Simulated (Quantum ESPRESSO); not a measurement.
# Complex bands of GaAs (zinc blende type) under compression and tension, part 3 of 4

How does squeezing or stretching GaAs (zinc blende type) change its quality as a tunnel barrier?

Quantum ESPRESSO 7.5; plane-wave DFT, PBE, GBRV ultrasoft pseudopotentials.

So far. Step 6 (SCF with pw.x, a = 5.577 Å): The run needed 12 iterations to bring the estimated error under 1e-09 Ry.

### 7. Complex bands with pwcond.x, a = 5.577 Å

Level of this step: complex band structure by pwcond; plane-wave DFT, PBE, GBRV ultrasoft pseudopotentials (Quantum ESPRESSO).

a2.cbs.in

```
&inputcond
  outdir = './out'
  prefixl = 'a2.scf'
  band_file = 'a2.cbs'
  ikind = 0
  ewind = 4.0
  epsproj = 1e-05
  nz1 = 7
  energy0 = 3.0
  denergy = -0.1
/
3
  0.00000000 0.00000000 1.00000000
  0.50000000 0.00000000 1.00000000
  0.50000000 0.50000000 1.00000000
41
```

Run with:

```
$ OMP_NUM_THREADS=1 mpirun -n 4 pwcond.x -in a2.cbs.in > a2.cbs.out
```

What it wrote:

```text
[banner, memory and clock lines left out]
Program PWCOND v.7.5 starts
[citation notice left out]

[...]
./out/a2.scf.save/

     IMPORTANT: XC functional enforced from input :
     Exchange-correlation= PBE
                           (   1   4   3   4   0   0   0)
     Any further DFT definition will be discarded
     Please, verify this is what you really want

     Reading collected, re-writing distributed wavefunctions

===== INPUT FILE containing the left lead =====

     GEOMETRY:

     lattice parameter (alat)  =       7.4522  a.u.
[...]
0.3862071   0.0000000   2.9000000
 Left moving states:
   k1(2pi/a)   k2(2pi/a)   E-Ef (eV)
  -0.3862071   0.0000000   2.9000000
[... further energies and points left out ...]
---  E-Ef =   -0.9000000  k =    0.5000000   0.5000000
---  ie =         40  ik =          3
 Nchannels of the left tip =            0
 Right moving states:
   k1(2pi/a)   k2(2pi/a)   E-Ef (eV)
 Left moving states:
   k1(2pi/a)   k2(2pi/a)   E-Ef (eV)

---  E-Ef =   -1.0000000  k =    0.5000000   0.5000000
---  ie =         41  ik =          3
 Nchannels of the left tip =            0
 Right moving states:
   k1(2pi/a)   k2(2pi/a)   E-Ef (eV)
 Left moving states:
   k1(2pi/a)   k2(2pi/a)   E-Ef (eV)

[...]
```

The job ended after 2.6 min (4 MPI ranks of Arm Neoverse V1, shared host; peak memory 0.29 GiB).

Read from the output:

| Item | Value |
| --- | --- |
| peak of the smallest κ at the zone centre | 0.05 Å⁻¹ |
| energy of the peak at the zone centre | 0.4 eV |

### 8. Self-consistent run, a = 5.664 Å

a3.scf.in

```
&control
  prefix = 'a3.scf'
  outdir = './out'
  pseudo_dir = './pseudo'
  calculation = 'scf'
  tprnfor = .true.
/
&system
  ibrav = 0
  nat = 4
  ntyp = 2
  ecutwfc = 40
  ecutrho = 200
  occupations = 'fixed'
  nbnd = 28
/
&electrons
  conv_thr = 1e-09
  mixing_beta = 0.6
  electron_maxstep = 120
/
ATOMIC_SPECIES
  Ga  69.7230  ga_pbe_v1.4.uspp.F.UPF
  As  74.9216  as_pbe_v1.uspp.F.UPF
CELL_PARAMETERS angstrom
  4.00505280864060 0.00000000000000 0.00000000000000
  0.00000000000000 4.00505280864060 0.00000000000000
  0.00000000000000 0.00000000000000 5.66400000000000
ATOMIC_POSITIONS crystal
  Ga  0.000000000000 0.000000000000 0.000000000000
  As  0.500000000000 0.000000000000 0.250000000000
  Ga  0.500000000000 0.500000000000 0.500000000000
  As  0.000000000000 0.500000000000 0.750000000000
K_POINTS automatic
  6 6 6 0 0 0
```

Run with:

```
$ OMP_NUM_THREADS=1 mpirun -n 4 pw.x -nk 4 -in a3.scf.in > a3.scf.out
```

What it wrote:

```text
[banner, memory and clock lines left out]
Program PWSCF v.7.5 starts
[...]
Message from routine setup:
[...]
number of electrons       =        48.00
     number of Kohn-Sham states=           28
     kinetic-energy cutoff     =      40.0000  Ry
     charge density cutoff     =     200.0000  Ry
[...]
number of k points=    40
[...]
Dense  grid:    29221 G-vectors     FFT dimensions: (  36,  36,  50)
[...]
Starting wfcs are   32 randomized atomic wfcs
[...]
estimated scf accuracy    <      12.83358414 Ry
[...]
estimated scf accuracy    <       7.68583563 Ry
[...]
estimated scf accuracy    <       0.52308171 Ry
[...]
estimated scf accuracy    <       0.08980122 Ry
[...]
estimated scf accuracy    <       0.00017669 Ry
[...]
estimated scf accuracy    <       0.00008700 Ry
[...]
estimated scf accuracy    <       0.00003684 Ry
[...]
estimated scf accuracy    <       0.00001134 Ry
[...]
estimated scf accuracy    <       0.00000197 Ry
[...]
estimated scf accuracy    <       0.00000001 Ry
[...]
estimated scf accuracy    <       0.00000001 Ry
[...]
highest occupied, lowest unoccupied level (ev):     7.2208    7.7021
!    total energy              =    -911.32495323 Ry
     estimated scf accuracy    <          6.2E-10 Ry
[...]
one-electron contribution =    -815.41364483 Ry
     hartree contribution      =     423.55407331 Ry
     xc contribution           =    -160.30417684 Ry
     ewald contribution        =    -359.16120487 Ry
     convergence has been achieved in  12 iterations
[...]
Total force =     0.000000     Total SCF correction =     0.000004
[...]
```

Elapsed: 17 s, on 4 MPI ranks; peak memory 0.37 GiB.

Numbers from this step:

* free energy: -12399.2076 eV
* valence top, on the run's zero: 7.221 eV
* conduction bottom, on the run's zero: 7.702 eV
* gap by band count: 0.4813 eV

### 9. Complex bands with pwcond.x, a = 5.664 Å

a3.cbs.in is the input of step 7 with these lines changed:

```diff
@@ -2,4 +2,4 @@
   outdir = './out'
-  prefixl = 'a2.scf'
-  band_file = 'a2.cbs'
+  prefixl = 'a3.scf'
+  band_file = 'a3.cbs'
   ikind = 0
```

Run with:

```
$ OMP_NUM_THREADS=1 mpirun -n 4 pwcond.x -in a3.cbs.in > a3.cbs.out
```

What it wrote:

```text
[banner, memory and clock lines left out]
Program PWCOND v.7.5 starts
[citation notice left out]

[...]
./out/a3.scf.save/

     IMPORTANT: XC functional enforced from input :
     Exchange-correlation= PBE
                           (   1   4   3   4   0   0   0)
     Any further DFT definition will be discarded
     Please, verify this is what you really want

     Reading collected, re-writing distributed wavefunctions

===== INPUT FILE containing the left lead =====

     GEOMETRY:

     lattice parameter (alat)  =       7.5685  a.u.
[...]
0.3945445   0.0000000   2.9000000
 Left moving states:
   k1(2pi/a)   k2(2pi/a)   E-Ef (eV)
  -0.3945445   0.0000000   2.9000000
[... further energies and points left out ...]
---  E-Ef =   -0.9000000  k =    0.5000000   0.5000000
---  ie =         40  ik =          3
 Nchannels of the left tip =            0
 Right moving states:
   k1(2pi/a)   k2(2pi/a)   E-Ef (eV)
 Left moving states:
   k1(2pi/a)   k2(2pi/a)   E-Ef (eV)

---  E-Ef =   -1.0000000  k =    0.5000000   0.5000000
---  ie =         41  ik =          3
 Nchannels of the left tip =            0
 Right moving states:
   k1(2pi/a)   k2(2pi/a)   E-Ef (eV)
 Left moving states:
   k1(2pi/a)   k2(2pi/a)   E-Ef (eV)

[...]
```

It took 2.9 min on 4 MPI ranks; peak memory 0.3 GiB.

Numbers from this step:

```
peak of the smallest κ at the zone centre : 0.03 Å⁻¹
energy of the peak at the zone centre     : 0.2 eV
```

### 10. SCF with pw.x, a = 5.75 Å

a4.scf.in is the input of step 8 with these lines changed:

```diff
@@ -1,3 +1,3 @@
 &control
-  prefix = 'a3.scf'
+  prefix = 'a4.scf'
   outdir = './out'
@@ -25,5 +25,5 @@
 CELL_PARAMETERS angstrom
-  4.00505280864060 0.00000000000000 0.00000000000000
-  0.00000000000000 4.00505280864060 0.00000000000000
-  0.00000000000000 0.00000000000000 5.66400000000000
+  4.06586399182265 0.00000000000000 0.00000000000000
+  0.00000000000000 4.06586399182265 0.00000000000000
+  0.00000000000000 0.00000000000000 5.75000000000000
 ATOMIC_POSITIONS crystal
```

Run with:

```
$ OMP_NUM_THREADS=1 mpirun -n 4 pw.x -nk 4 -in a4.scf.in > a4.scf.out
```

What it wrote:

```text
[banner, memory and clock lines left out]
Program PWSCF v.7.5 starts
[...]
Message from routine setup:
[...]
number of electrons       =        48.00
     number of Kohn-Sham states=           28
     kinetic-energy cutoff     =      40.0000  Ry
     charge density cutoff     =     200.0000  Ry
[...]
number of k points=    40
[...]
Dense  grid:    30717 G-vectors     FFT dimensions: (  36,  36,  50)
[...]
Starting wfcs are   32 randomized atomic wfcs
[...]
estimated scf accuracy    <      12.69115671 Ry
[...]
estimated scf accuracy    <       7.64350585 Ry
[...]
estimated scf accuracy    <       0.50339042 Ry
[...]
estimated scf accuracy    <       0.08739200 Ry
[...]
estimated scf accuracy    <       0.00018165 Ry
[...]
estimated scf accuracy    <       0.00010175 Ry
[...]
estimated scf accuracy    <       0.00002909 Ry
[...]
estimated scf accuracy    <       0.00001210 Ry
[...]
estimated scf accuracy    <       0.00000133 Ry
[...]
estimated scf accuracy    <       0.00000008 Ry
[...]
estimated scf accuracy    <          5.6E-09 Ry
[...]
estimated scf accuracy    <          1.3E-09 Ry
[...]
highest occupied, lowest unoccupied level (ev):     6.6623    6.8098
!    total energy              =    -911.32798585 Ry
     estimated scf accuracy    <          7.6E-11 Ry
[...]
one-electron contribution =    -824.57945723 Ry
     hartree contribution      =     427.24606868 Ry
     xc contribution           =    -160.20519479 Ry
     ewald contribution        =    -353.78940251 Ry
     convergence has been achieved in  13 iterations
[...]
Total force =     0.000000     Total SCF correction =     0.000001
[...]
```

Wall time 18 s (4 MPI ranks); peak memory 0.37 GiB.

Numbers from this step:

* free energy: -12399.2489 eV
* valence top, on the run's zero: 6.662 eV
* conduction bottom, on the run's zero: 6.810 eV
* gap by band count: 0.1475 eV

### 11. Complex bands with pwcond.x, a = 5.75 Å

a4.cbs.in is the input of step 9 with these lines changed:

```diff
@@ -2,4 +2,4 @@
   outdir = './out'
-  prefixl = 'a3.scf'
-  band_file = 'a3.cbs'
+  prefixl = 'a4.scf'
+  band_file = 'a4.cbs'
   ikind = 0
```

Run with:

```
$ OMP_NUM_THREADS=1 mpirun -n 4 pwcond.x -in a4.cbs.in > a4.cbs.out
```

What it wrote:

```text
[banner, memory and clock lines left out]
Program PWCOND v.7.5 starts
[citation notice left out]

[...]
./out/a4.scf.save/

     IMPORTANT: XC functional enforced from input :
     Exchange-correlation= PBE
                           (   1   4   3   4   0   0   0)
     Any further DFT definition will be discarded
     Please, verify this is what you really want

     Reading collected, re-writing distributed wavefunctions

===== INPUT FILE containing the left lead =====

     GEOMETRY:

     lattice parameter (alat)  =       7.6834  a.u.
[...]
0.4096870   0.0000000   2.9000000
 Left moving states:
   k1(2pi/a)   k2(2pi/a)   E-Ef (eV)
  -0.4096870  -0.0000000   2.9000000
[... further energies and points left out ...]
---  E-Ef =   -0.9000000  k =    0.5000000   0.5000000
---  ie =         40  ik =          3
 Nchannels of the left tip =            0
 Right moving states:
   k1(2pi/a)   k2(2pi/a)   E-Ef (eV)
 Left moving states:
   k1(2pi/a)   k2(2pi/a)   E-Ef (eV)

---  E-Ef =   -1.0000000  k =    0.5000000   0.5000000
---  ie =         41  ik =          3
 Nchannels of the left tip =            0
 Right moving states:
   k1(2pi/a)   k2(2pi/a)   E-Ef (eV)
 Left moving states:
   k1(2pi/a)   k2(2pi/a)   E-Ef (eV)

[...]
```

It took 3.4 min on 4 MPI ranks; peak memory 0.33 GiB; 13 min of CPU time.

Numbers from this step:

* peak of the smallest κ at the zone centre: 0.009 Å⁻¹

K across = (0, 0) in the cell's reciprocal vectors; values within 0.0025 1/Å of each other count once, columns are sorted by size at each energy, a dash where no further value was kept. The Im kz of the slowest decaying states by energy, zero at the highest filled level of the SCF mesh:

```csv
energy (eV),decay 1 (Å⁻¹),decay 2 (Å⁻¹),decay 3 (Å⁻¹)
-1.00,0.76,1.51,1.86
-0.80,0.729,1.50,1.84
-0.60,0.697,1.48,1.82
-0.40,0.663,1.47,1.80
-0.20,0.628,1.45,1.78
0.00,0.004,0.012,0.59
0.10,0.009,0.097,0.57
0.30,0.16,0.528,1.42
0.50,0.197,0.482,1.40
0.70,0.223,0.432,1.39
0.90,0.242,0.373,1.37
1.10,0.255,0.304,1.36
1.30,0.21,0.264,1.34
1.50,0.269,1.33,1.61
1.70,0.271,1.31,1.59
1.90,0.27,1.29,1.57
2.00,0.268,1.29,1.56
2.20,0.262,1.27,1.54
2.40,0.253,1.25,1.52
2.60,0.06,0.241,1.24
2.80,0.058,0.225,1.22
3.00,0.205,1.20,1.46
```

### 12. Self-consistent run, a = 5.836 Å

a5.scf.in is the input of step 10 with these lines changed:

```diff
@@ -1,3 +1,3 @@
 &control
-  prefix = 'a4.scf'
+  prefix = 'a5.scf'
   outdir = './out'
@@ -25,5 +25,5 @@
 CELL_PARAMETERS angstrom
-  4.06586399182265 0.00000000000000 0.00000000000000
-  0.00000000000000 4.06586399182265 0.00000000000000
-  0.00000000000000 0.00000000000000 5.75000000000000
+  4.12667517500469 0.00000000000000 0.00000000000000
+  0.00000000000000 4.12667517500469 0.00000000000000
+  0.00000000000000 0.00000000000000 5.83600000000000
 ATOMIC_POSITIONS crystal
```

Run with:

```
$ OMP_NUM_THREADS=1 mpirun -n 4 pw.x -nk 4 -in a5.scf.in > a5.scf.out
```

What it wrote:

```text
[banner, memory and clock lines left out]
Program PWSCF v.7.5 starts
[...]
Message from routine setup:
[...]
number of electrons       =        48.00
     number of Kohn-Sham states=           28
     kinetic-energy cutoff     =      40.0000  Ry
     charge density cutoff     =     200.0000  Ry
[...]
number of k points=    40
[...]
Dense  grid:    32125 G-vectors     FFT dimensions: (  36,  36,  50)
[...]
Starting wfcs are   32 randomized atomic wfcs
[...]
estimated scf accuracy    <      12.57862944 Ry
[...]
estimated scf accuracy    <       7.64103964 Ry
[...]
estimated scf accuracy    <       0.48713571 Ry
[...]
estimated scf accuracy    <       0.08591751 Ry
[...]
estimated scf accuracy    <       0.00016504 Ry
[...]
estimated scf accuracy    <       0.00011999 Ry
[...]
estimated scf accuracy    <       0.00003382 Ry
[...]
estimated scf accuracy    <       0.00001509 Ry
[...]
estimated scf accuracy    <       0.00000164 Ry
[...]
estimated scf accuracy    <       0.00000009 Ry
[...]
estimated scf accuracy    <          4.6E-09 Ry
[...]
estimated scf accuracy    <          2.5E-09 Ry
[...]
highest occupied, lowest unoccupied level (ev):     6.1371    6.1371
!    total energy              =    -911.32572634 Ry
     estimated scf accuracy    <          1.3E-10 Ry
[...]
one-electron contribution =    -833.50138853 Ry
     hartree contribution      =     430.86367088 Ry
     xc contribution           =    -160.11208950 Ry
     ewald contribution        =    -348.57591919 Ry
     convergence has been achieved in  13 iterations
[...]
Total force =     0.000000     Total SCF correction =     0.000000
[...]
```

Wall time 19 s (4 MPI ranks); peak memory 0.38 GiB; 74 s of CPU time.

The run finished, but its numbers are not taken as the system's. The fault: fixed occupations without a gap.

### 13. Complex band structure, a = 5.836 Å

a5.cbs.in is the input of step 11 with these lines changed:

```diff
@@ -2,4 +2,4 @@
   outdir = './out'
-  prefixl = 'a4.scf'
-  band_file = 'a4.cbs'
+  prefixl = 'a5.scf'
+  band_file = 'a5.cbs'
   ikind = 0
```

Run with:

```
$ OMP_NUM_THREADS=1 mpirun -n 4 pwcond.x -in a5.cbs.in > a5.cbs.out
```

What it wrote:

```text
[banner, memory and clock lines left out]
Program PWCOND v.7.5 starts
[citation notice left out]

[...]
./out/a5.scf.save/

     IMPORTANT: XC functional enforced from input :
     Exchange-correlation= PBE
                           (   1   4   3   4   0   0   0)
     Any further DFT definition will be discarded
     Please, verify this is what you really want

     Reading collected, re-writing distributed wavefunctions

===== INPUT FILE containing the left lead =====

     GEOMETRY:

     lattice parameter (alat)  =       7.7983  a.u.
[...]
-0.4305009  -0.0000000   2.9000000
  -0.4305009  -0.0000000   2.9000000
  -0.4371419   0.0000000   2.9000000
[... further energies and points left out ...]
---  E-Ef =   -0.9000000  k =    0.5000000   0.5000000
---  ie =         40  ik =          3
 Nchannels of the left tip =            0
 Right moving states:
   k1(2pi/a)   k2(2pi/a)   E-Ef (eV)
 Left moving states:
   k1(2pi/a)   k2(2pi/a)   E-Ef (eV)

---  E-Ef =   -1.0000000  k =    0.5000000   0.5000000
---  ie =         41  ik =          3
 Nchannels of the left tip =            0
 Right moving states:
   k1(2pi/a)   k2(2pi/a)   E-Ef (eV)
 Left moving states:
   k1(2pi/a)   k2(2pi/a)   E-Ef (eV)

[...]
```

The job ended after 4.5 min (4 MPI ranks; peak memory 0.35 GiB).

The run finished, but its numbers are not taken as the system's. The fault: fixed occupations without a gap.

### 14. SCF with pw.x, a = 5.923 Å

a6.scf.in is the input of step 12 with these lines changed:

```diff
@@ -1,3 +1,3 @@
 &control
-  prefix = 'a5.scf'
+  prefix = 'a6.scf'
   outdir = './out'
@@ -25,5 +25,5 @@
 CELL_PARAMETERS angstrom
-  4.12667517500469 0.00000000000000 0.00000000000000
-  0.00000000000000 4.12667517500469 0.00000000000000
-  0.00000000000000 0.00000000000000 5.83600000000000
+  4.18819346496792 0.00000000000000 0.00000000000000
+  0.00000000000000 4.18819346496792 0.00000000000000
+  0.00000000000000 0.00000000000000 5.92300000000000
 ATOMIC_POSITIONS crystal
```

Run with:

```
$ OMP_NUM_THREADS=1 mpirun -n 4 pw.x -nk 4 -in a6.scf.in > a6.scf.out
```

What it wrote:

```text
[banner, memory and clock lines left out]
Program PWSCF v.7.5 starts
[...]
Message from routine setup:
[...]
number of electrons       =        48.00
     number of Kohn-Sham states=           28
     kinetic-energy cutoff     =      40.0000  Ry
     charge density cutoff     =     200.0000  Ry
[...]
number of k points=    40
[...]
Dense  grid:    33431 G-vectors     FFT dimensions: (  36,  36,  54)
[...]
Starting wfcs are   32 randomized atomic wfcs
[...]
estimated scf accuracy    <      12.43225291 Ry
[...]
estimated scf accuracy    <       7.59421729 Ry
[...]
estimated scf accuracy    <       0.46863012 Ry
[...]
estimated scf accuracy    <       0.08163049 Ry
[...]
estimated scf accuracy    <       0.00014866 Ry
[...]
estimated scf accuracy    <       0.00018277 Ry
[...]
estimated scf accuracy    <       0.00002575 Ry
[...]
estimated scf accuracy    <       0.00002074 Ry
[...]
estimated scf accuracy    <       0.00000153 Ry
[...]
estimated scf accuracy    <       0.00000012 Ry
[...]
estimated scf accuracy    <       0.00000001 Ry
[...]
estimated scf accuracy    <          3.3E-09 Ry
[...]
highest occupied, lowest unoccupied level (ev):     5.6395    5.6395
!    total energy              =    -911.31889319 Ry
     estimated scf accuracy    <          1.1E-10 Ry
[...]
one-electron contribution =    -842.27555411 Ry
     hartree contribution      =     434.43632038 Ry
     xc contribution           =    -160.02379850 Ry
     ewald contribution        =    -343.45586095 Ry
     convergence has been achieved in  13 iterations
[...]
Total force =     0.000000     Total SCF correction =     0.000001
[...]
```

Elapsed: 19 s, on 4 MPI ranks; peak memory 0.39 GiB; 74 s of CPU time.

The run finished, but its numbers are not taken as the system's. The fault: fixed occupations without a gap.

### 15. Complex bands with pwcond.x, a = 5.923 Å

a6.cbs.in is the input of step 13 with these lines changed:

```diff
@@ -2,4 +2,4 @@
   outdir = './out'
-  prefixl = 'a5.scf'
-  band_file = 'a5.cbs'
+  prefixl = 'a6.scf'
+  band_file = 'a6.cbs'
   ikind = 0
```

Run with:

```
$ OMP_NUM_THREADS=1 mpirun -n 4 pwcond.x -in a6.cbs.in > a6.cbs.out
```

What it wrote:

```text
[banner, memory and clock lines left out]
Program PWCOND v.7.5 starts
[citation notice left out]

[...]
./out/a6.scf.save/

     IMPORTANT: XC functional enforced from input :
     Exchange-correlation= PBE
                           (   1   4   3   4   0   0   0)
     Any further DFT definition will be discarded
     Please, verify this is what you really want

     Reading collected, re-writing distributed wavefunctions

===== INPUT FILE containing the left lead =====

     GEOMETRY:

     lattice parameter (alat)  =       7.9145  a.u.
[...]
-0.3166916  -0.0000000   2.9000000
 Left moving states:
   k1(2pi/a)   k2(2pi/a)   E-Ef (eV)
   0.3166916  -0.0000000   2.9000000
[... further energies and points left out ...]
---  E-Ef =   -0.9000000  k =    0.5000000   0.5000000
---  ie =         40  ik =          3
 Nchannels of the left tip =            0
 Right moving states:
   k1(2pi/a)   k2(2pi/a)   E-Ef (eV)
 Left moving states:
   k1(2pi/a)   k2(2pi/a)   E-Ef (eV)

---  E-Ef =   -1.0000000  k =    0.5000000   0.5000000
---  ie =         41  ik =          3
 Nchannels of the left tip =            0
 Right moving states:
   k1(2pi/a)   k2(2pi/a)   E-Ef (eV)
 Left moving states:
   k1(2pi/a)   k2(2pi/a)   E-Ef (eV)

[...]
```

It took 3.1 min on 4 MPI ranks; peak memory 0.31 GiB; 12 min of CPU time.

The run finished, but its numbers are not taken as the system's. The fault: fixed occupations without a gap.

(Continued in part 4 of 4.)

[Logs are printed without paths, hosts, clocks, repeated set-up lines and the standing remarks that a program may print on its own settings, such as how far it seeks lower states.]

[Hosts, paths, dates, database ids (printed as entryN), source tags and the programs' standing remarks are cut or masked in the printed files.]

[Maps of the electrostatic potential energy from the unnamed code leave out the sawtooth potential of an applied field or a dipole correction, so their vacuum need not be flat; planar profiles and work functions include it.]
